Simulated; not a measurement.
Zn2TeS as one 4-atom ordering (P-4m2) on the zincblende lattice at its r2SCAN geometry. One PBE run serves as the base. The settings are then varied one at a time, some on purpose to values that make no sense. Doubtful ones may also carry a cap on iterations. All numbers are computed, and spin polarisation is off unless an edit sets a moment.

Base input:
```yaml
crystal:
  lattice:
    - [4.0824694091, 0.0, 0.0]
    - [0.0, 4.0824694091, 0.0]
    - [0.0, 0.0, 5.7243019582]
  atoms:
    - { symbol: S, position: [0.0, 0.0, 0.0] }
    - { symbol: Zn, position: [0.0, 0.5, 0.7813421481] }
    - { symbol: Te, position: [0.5, 0.5, 0.5] }
    - { symbol: Zn, position: [0.5, 0.0, 0.2186578519] }
kpoints:
  mp_grid: { grid: [4, 4, 4] }
hamiltonian:
  xc: pbe
scf:
  occupations: { method: fixed }
  n_extra_bands: 5
output:
  forces: true
  stress: true
  eigenvalues: true
```

Base results:
```
Basis set: ecut = 420 eV, 1875 PW (Γ)
Symmetry: 8 space group operations
Space group: P-4m2 (ITA 115)
k-points: 18 of 64 (time reversal used)
SCF converged after 8 iterations
Free energy (F): -14522.339080 eV
Fermi energy:    6.822879 eV
--- Forces (eV/Å), atoms counted from 1 ---
  atom   1  S       0.00000      0.00000      0.00000
  atom   2  Zn      0.00000      0.00000      0.01225
  atom   3  Te      0.00000      0.00000      0.00000
  atom   4  Zn      0.00000      0.00000    -0.01225
--- Stress (GPa, compression-positive) ---
        2.004300       0.000000       0.000000
        0.000000       2.004300       0.000000
        0.000000       0.000000       1.685171
  P = ⅓ Tr σ = 1.8979 GPa (18.979 kbar)
--- Band table (eV; the first three rows and the last of 18) ---
  k-point 0: bands = […, 1.8010, 4.1101, 4.1101, 6.4971, 6.8229, 6.8229, 7.7842, 9.5452, 9.8486, 11.9659, …]
  k-point 1: bands = […, 2.4384, 4.2808, 4.2808, 5.2920, 6.4758, 6.4758, 8.8536, 9.8309, 10.2439, 11.3416, …]
  k-point 2: bands = […, 3.5354, 3.9654, 4.5026, 4.5026, 6.1008, 6.1008, 9.6279, 9.9757, 10.6022, 11.2221, …]
  k-point 17: bands = […, 1.7859, 1.7859, 3.6696, 3.8338, 3.8338, 4.0982, 11.5077, 11.5360, 11.5360, 12.1960, …]
```
The gap over this mesh is 0.961 eV.

Command: `dft run input.yaml --threads 4 --pin off --max-ram 3686MiB --backend cpu --events-out ev --progress --plain --runs-dir out`.

One of the further runs printed
```
SCF converged after 7 iterations
Free energy (F): -14522.327611 eV
Internal energy: -14522.348828 eV  (E = F + TS)
E sigma→0 (E₀):  -14522.332915 eV
Entropy (-TS):   0.021217 eV (5.304 meV/atom)
Fermi energy:    7.011302 eV
--- Forces (eV/Å), atoms counted from 1 ---
  atom   1  S       0.00000      0.00000      0.00000
  atom   2  Zn      0.00000      0.00000      0.00648
  atom   3  Te      0.00000      0.00000      0.00000
  atom   4  Zn      0.00000      0.00000    -0.00648
--- Stress (GPa, compression-positive) ---
        1.971839       0.000000       0.000000
        0.000000       1.971839       0.000000
        0.000000       0.000000       1.648910
  P = ⅓ Tr σ = 1.8642 GPa (18.642 kbar)
--- Band table (eV; the first three rows and the last of 18) ---
  k-point 0: bands = […, 1.8010, 4.1082, 4.1082, 6.4971, 6.8229, 6.8229, 7.7834, 9.5445, 9.8495, 11.9654, …]
  k-point 1: bands = […, 2.4383, 4.2787, 4.2787, 5.2918, 6.4761, 6.4761, 8.8528, 9.8303, 10.2446, 11.3416, …]
  k-point 2: bands = […, 3.5358, 3.9646, 4.5000, 4.5000, 6.1017, 6.1017, 9.6264, 9.9752, 10.6028, 11.2229, …]
  k-point 17: bands = […, 1.7849, 1.7849, 3.6689, 3.8334, 3.8334, 4.0993, 11.5082, 11.5354, 11.5354, 12.1956, …]
```

Q: Which setting had been changed?
A. kpoints.mp_grid.grid: [2, 4, 6]
B. scf.occupations: methfessel_paxton 0.5
C. basis.xc_grid: 3
D. accuracy: high

A: B. The free energy moves by +2.9 meV an atom, the mean stress by -0.03 GPa and the gap on the mesh by -0.001 eV (to 0.961). The term −TS is +5.3 meV an atom, of a sign that arises since this scheme's broadening is partly negative. The width begins to be felt.

Q: Predict the outcome of this edit.
```yaml
scf:
  n_extra_bands: 0
```

A: Energy, stress and gap stay within 1 meV an atom, 0.1 GPa and 0.005 eV of the base. The program keeps one empty band at least. Empty bands don't enter the energy of an insulator with fixed occupations.

Q: What happens with this change?
```yaml
scf:
  convergence: { dr2_threshold: 1.0e-12 }
  max_iter: 53
```

A: It converges in 11 iterations against the base's 8. The tighter threshold changes nothing that matters: the base was converged.

Q: The input is altered as follows. How does the run end?
```yaml
hamiltonian:
  xc: b3pw
```

A: It is rejected at once.
```
Error: YAML parse error: line 14 column 7: hamiltonian.xc: unknown variant `b3pw`, expected one of […]
```

Q: The input is altered as follows. How does the run end?
```yaml
scf:
  occupations: { method: methfessel_paxton, width: 0.2 }
```

A: Energy, stress and gap stay within 1 meV an atom, 0.1 GPa and 0.005 eV of the base.

No spin-orbit coupling is included; it can move band edges with weight on the heavy atoms by tenths of an eV.

Timing: 5 of the runs behind this (inputs of 4 atoms) needed 1.6 to 2.5 s of wall time each (median 2 s), on 4 threads (processor not recorded). Of these: PBE single point, 2.5 s. The program was a development build.
